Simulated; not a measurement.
How far do frozen cores hold at 0.4 of the volume?

The program under PBE, scalar-relativistic: all-electron LAPW against the default frozen-core PAW files and norm-conserving files, on the same cells and meshes. Each crystal is compressed to 0.4 of its own relaxed volume, with k spacings near 0.17 Å⁻¹ and smearing of 0.05 to 0.1 eV; spin polarisation is left out. The structure types needn't be the stable ones.

Q: For which of RbCl (rocksalt), Na (fcc), TePd (rocksalt), Cs (hcp), CuS (CsCl), TiS (CsCl) does the PAW pressure depart most from LAPW, and by how much?

A: TiS (CsCl), by -0.31 %. All values:

| crystal | V (Å³/atom) | P LAPW (GPa) | PAW − LAPW (%) | energy rise, PAW − LAPW (meV/atom) | norm-conserving − LAPW (%) |
| --- | --- | --- | --- | --- | --- |
| RbCl (rocksalt) | 15.02 | 124.2 | 0.04 | 1 | -0.17 |
| Na (fcc) | 14.79 | 39.9 | 0.11 | -1 | 0.05 |
| TePd (rocksalt) | 8.79 | 842.0 | -0.09 | -7 | 0.16 |
| Cs (hcp) | 46.62 | 5.60 | 0.00 | 0 | 0.28 |
| CuS (CsCl) | 5.75 | 730.1 | 0.02 | 3 | 0.10 |
| TiS (CsCl) | 5.69 | 818.1 | -0.31 | -22 | 0.05 |

Time and hardware: 111 timed runs behind this took 1.4 to 54 s of wall time each (median 5.7 s), on one thread of various Arm Neoverse and Intel Xeon processors. The hosts were shared with other jobs. The program was a development build.
